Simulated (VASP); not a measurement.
## From an unnamed-code input to VASP: K₂S (strained antifluorite)

Unnamed-code input

```yaml
crystal:
  lattice:
    - [0.0, 3.6657292831, 3.7304555176]
    - [3.6657292831, 0.0, 3.7304555176]
    - [3.6657292831, 3.6657292831, 0.0]
  atoms:
    - { symbol: S, position: [0.0, 0.0, 0.0] }
    - { symbol: K, position: [0.25, 0.25, 0.25] }
    - { symbol: K, position: [0.75, 0.75, 0.75] }
kpoints:
  mp_grid: { grid: [6, 6, 6] }
  band_path:
    path:
      - [0.0, 0.0, 0.0]
      - [0.5, 0.0, 0.5]
      - [0.625, 0.25, 0.625]
      - [0.375, 0.375, 0.75]
      - [0.5, 0.5, 0.5]
      - [0.5, 0.25, 0.75]
      - [0.5, 0.5, 0.0]
    npoints: 1
hamiltonian:
  xc: r2scan
scf:
  occupations: { method: fixed }
  n_extra_bands: 4
output:
  forces: true
  stress: true
  eigenvalues: true
```

Write VASP inputs for this cell and level of theory.



INCAR

```
METAGGA = R2SCAN
ISIF = 2
LWAVE = .FALSE.
SIGMA = 0.01
NSW = 0
LASPH = .TRUE.
IBRION = -1
ISMEAR = 0
NBANDS = 19
LREAL = .FALSE.
LCHARG = .TRUE.
ALGO = Normal
NELM = 120
LELF = .TRUE.
ENCUT = 520
PREC = Accurate
EDIFF = 1E-7
```

KPOINTS

```
KPOINTS created by Atomic Simulation Environment
0
Gamma
6 6 6
0 0 0
```

KPOINTS_OPT

```
special points
7
Reciprocal
0.0000000000 0.0000000000 0.0000000000 1
0.5000000000 0.0000000000 0.5000000000 1
0.6250000000 0.2500000000 0.6250000000 1
0.3750000000 0.3750000000 0.7500000000 1
0.5000000000 0.5000000000 0.5000000000 1
0.5000000000 0.2500000000 0.7500000000 1
0.5000000000 0.5000000000 0.0000000000 1
```

POSCAR

```
S  K
 1.0000000000000000
     0.0000000000000000    3.6657292831000001    3.7304555175999998
     3.6657292831000001    0.0000000000000000    3.7304555175999998
     3.6657292831000001    3.6657292831000001    0.0000000000000000
 S   K
   1   2
Cartesian
  0.0000000000000000  0.0000000000000000  0.0000000000000000
  1.8328646415500001  1.8328646415500001  1.8652277587999997
  5.4985939246500015  5.4985939246500015  5.5956832764000000
```

VASP ran with the recommended PBE PAW datasets (24 valence electrons in the cell). Other inputs would serve too.

|  | unnamed code | VASP |
| --- | --- | --- |
| gap between bands v and c | 2.77 eV | 2.78 eV |
| least direct gap | 2.99 eV | 2.99 eV |
| pressure | 0.3 GPa | 0.3 GPa |

The two codes use different PAW datasets and cutoffs. VASP's cell holds 24 valence electrons and the unnamed code's 24. The unnamed code's stress includes a Pulay correction; VASP's doesn't.

Run time: the r2SCAN single point behind this (3 atoms in its input) took 3.3 min (wall time) on one MPI rank of Intel Xeon Platinum 8488C. Launch command: `mpirun -np 1 vasp_std`. The host was shared with other jobs.
